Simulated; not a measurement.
An input:

```yaml
crystal:
  lattice:
    - [3.6432521899, 0.0, 0.0]
    - [-1.821626095, 3.1551489489, 0.0]
    - [0.0, 0.0, 11.9962201073]
  atoms:
    - { symbol: Sn, position: [0.0, 0.0, 1.0] }
    - { symbol: Sn, position: [0.0, 0.0, 0.5] }
    - { symbol: Sn, position: [0.3333333333, 0.6666666667, 0.25] }
    - { symbol: Sn, position: [0.6666666667, 0.3333333333, 0.75] }
hamiltonian:
  xc: blyp
  pseudopotentials:
    kind: paw
    paw:
      Sn: "pseudopotentials/Sn.paw"
basis:
  ecutwfc: 420
  fft_grid_basis: typed
kpoints:
  mp_grid: { grid: [12, 12, 3], shift: [0, 0, 0] }
magnetization:
  spin_polarized: false
scf:
  occupations: { method: fermi_dirac, width: 0.1 }
  lower_state_search: "off"
output:
  stress: true
```

Output

```
Engine: dft, x86_64-unknown-linux-gnu
Pseudopotentials: kind: paw
Pseudopotential: Sn, paw, valence charge 14, recommended cutoff 420 eV (normal) 
Functional definition: BLYP
  parameter beta = 0.0042
  parameter a = 0.04918
  parameter b = 0.132
  parameter c = 0.2533
  parameter d = 0.349
  exchange = b88_x(beta = beta)
  correlation = lyp_c(a = a, b = b, c = c, d = d)
Crystal: 4 atoms, lattice volume = 137.897 Å³
Basis set: ecut = 420 eV, 2657 PW (Γ), exchange–correlation on 50×50×162 points (8 copies of the dense FFT grid, shifted against one another)
Bands: 32, of which v1, the nominal top of the filled ones, is band 28 counted from 1 (27 counted from 0)
Symmetry: 24 space group operations
Space group: P63/mmc (ITA 194), of the structure as read, at distance tolerance 5.2e-5 Å
k-points: 38 of 432
Non-local potential: Sn, projectors of the file, l = 0: 2, l = 1: 2, l = 2: 2, l = 3: 2
PAW form: soft (Blöchl's): semilocal exchange-correlation on the pseudo side does not see the compensation charge
PAW frozen core: Sn, regenerated for the run's functional, and the local potential with it (the file was generated under x = pbe(κ = 0.804, μ = 0.2195149727645171), c = pbe(β = 0.06672455060314922))
PAW one-centre angular grid: Sn, 590 points (default); XC on 64 Gauss nodes
Initial density: superposition of atomic densities (neutral atoms: chi_scale 0, normalization atom), corrected by the library's trained network
Initial wavefunctions: pseudopotential atomic-orbital guess
Functional: x = b88, c = lyp
SCF iter   1: F=—  HF=-24161.462978 eV  |F-HF|=—  |Δ(HF+E_count)|=         —  Δρ=6.13e-3  dr2=4.80e-2  ethr=1.77e-3  ⟨swp⟩=7.8  Hψ=10805  notcnv=0
automatic band count: the SCF goes on with 36 bands, as 32 were too few: the levels above may hold too much charge
SCF iter   2: F=—  HF=-24161.456355 eV  |F-HF|=—  |Δ(HF+E_count)|=   6.62e-3  Δρ=4.15e-3  dr2=2.30e-2  ethr=8.58e-5  ⟨swp⟩=1.1  Hψ=1675  notcnv=0
SCF iter   3: F=—  HF=-24161.454235 eV  |F-HF|=—  |Δ(HF+E_count)|=   2.12e-3  Δρ=1.40e-3  dr2=2.07e-3  ethr=4.11e-5  ⟨swp⟩=2.0  Hψ=2406  notcnv=0
SCF iter   4: F=—  HF=-24161.453647 eV  |F-HF|=—  |Δ(HF+E_count)|=   5.88e-4  Δρ=6.54e-4  dr2=5.82e-4  ethr=3.70e-6  ⟨swp⟩=2.0  Hψ=2405  notcnv=0
SCF iter   5: F=—  HF=-24161.453704 eV  |F-HF|=—  |Δ(HF+E_count)|=   5.62e-5  Δρ=2.29e-4  dr2=4.57e-5  ethr=1.04e-6  ⟨swp⟩=2.0  Hψ=2408  notcnv=0
SCF iter   6: F=—  HF=-24161.453684 eV  |F-HF|=—  |Δ(HF+E_count)|=   1.93e-5  Δρ=3.59e-5  dr2=2.39e-6  ethr=8.17e-8  ⟨swp⟩=2.0  Hψ=2401  notcnv=0
SCF iter   7: F=-24161.453687 eV  HF=-24161.453687 eV  |F-HF|=3.07e-8  |Δ(HF+E_count)|=   2.98e-6  Δρ=4.60e-6  dr2=4.60e-8  ethr=1.79e-10  ⟨swp⟩=3.7  Hψ=5465  notcnv=0
SCF 1 converged in 7 iterations: F = -24161.453687 eV  dr2 = 4.60e-8
SCF converged after 7 iterations
Free energy (F): -24161.453687 eV
Harris-Foulkes:  -24161.453687 eV  (|F-HF|=3.07e-8)
Internal energy: -24161.364709 eV  (E = F + TS)
E sigma→0 (E₀):  -24161.409198 eV
Entropy (-TS):   -0.088979 eV (-22.245 meV/atom)
Fermi energy:    8.182588 eV
--- Per-component energies (eV) ---
  E_band       = -468.438445
  E_kinetic    = 738.800009
  E_local      = -3949.948963  (includes V_loc(G=0)·N_el)
  E_nonlocal   = -134.387366
  E_hartree    = 2320.581421
  E_xc         = -1518.680617
  E_vxc        = -373.663365  (∫ρ·V_xc dr)
  E_paw        = -16608.030668  (= ΣΔE_a)
  E_vpaw       = -1390.396330  (= ΣTr[D̂ρ^β])
  E_aug_tail   = -0.000002  (compensation charges beyond the density's cutoff)
  E_ewald      = -5009.193413
  E_core_change = -0.505108  (= ΣΔE_core)
  E_smearing   = -0.088979  (= −TS)
  E_closure    = -0.000000  (closes the sum)
  Σ components = -24161.453687   (vs F -24161.453687, Δ=0.00e0)
--- Stress (GPa, compression-positive) ---
       -2.965368      -0.000000       0.000000
       -0.000000      -2.965368       0.000000
        0.000000       0.000000      -2.984519
  P = ⅓ Tr σ = -2.9718 GPa (-29.718 kbar)
```

Command:

```sh
dft run input.yaml --threads 2 --pin off --max-ram 5120MiB --backend cpu --events-out ev --progress --plain --runs-dir out
```

On 2 threads of Intel(R) Xeon(R) 6975P-C (Granite Rapids) (shared host) this took about 3 s of wall time and 5.8 s of CPU time.
